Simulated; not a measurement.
Theory: DFT PBE, scalar-relativistic, plane waves, PAW. Settings: cutoff 420 eV, Γ-centred meshes spaced at most about 0.3 Å⁻¹, and about 0.25 Å⁻¹ or finer for metals (2π included), Gaussian smearing. No spin polarisation.

Temperature and zero-point effects are left out.

Question: Order these relaxed structures of Cd2Se3 by energy, lowest first, with the energy over the lowest of them.
A. Space group R-3m (No. 166), trigonal, a = 4.258 Å, c = 24.875 Å. Cd has 3 Se at 2.78 Å and 3 Se at 2.95 Å; Se on a site of symmetry 3m is surrounded by 1 Se at 2.41 Å and 3 Cd at 2.78 Å; Se on a site of symmetry -3m is surrounded by 6 Cd at 2.95 Å.
B. Space group P-3m1 (No. 164), trigonal, a = 4.003 Å, c = 8.750 Å. Cd has 6 Se at 2.75–2.88 Å; Se on a site of symmetry 3m is surrounded by 3 Cd at 2.75 Å; Se on a site of symmetry -3m has 6 Cd at 2.88 Å.
C. Space group R-3m (No. 166), trigonal, a = 4.068 Å, c = 24.885 Å. Cd is surrounded by 6 Se at 2.77–2.89 Å; Se on a site of symmetry 3m has 3 Cd at 2.77 Å and 3 Se at 3.07 Å; Se on a site of symmetry -3m has 6 Cd at 2.89 Å.

Answer: A (0 meV/atom), C (150 meV/atom), B (177 meV/atom). Forms: A R-3m; C tetradymite type, R-3m; B P-3m1. Counting Se atoms around Cd (those within 1.25 times the shortest such distance or 1.15 times the sum of covalent radii, 1.27 where that leaves under three): A has Cd 6; C has Cd 6; B has Cd 6. A holds Se–Se pairs (shortest 2.41 Å) (bonds between like non-metal atoms; other contacts aren't counted). All come from invented guesses.

The k mesh leaves some 4 meV/atom of noise in the energy of each metallic cell. No dispersion correction is applied, so the spacing and binding between layers, chains or molecules are poorly described (R-3m at 23.8 Å³/atom, P-3m1), and this can change margins and order among such cells. Cells relaxed within their symmetry can be saddle points. Some candidate types were left out of the draw beforehand, so a known form may be missing.
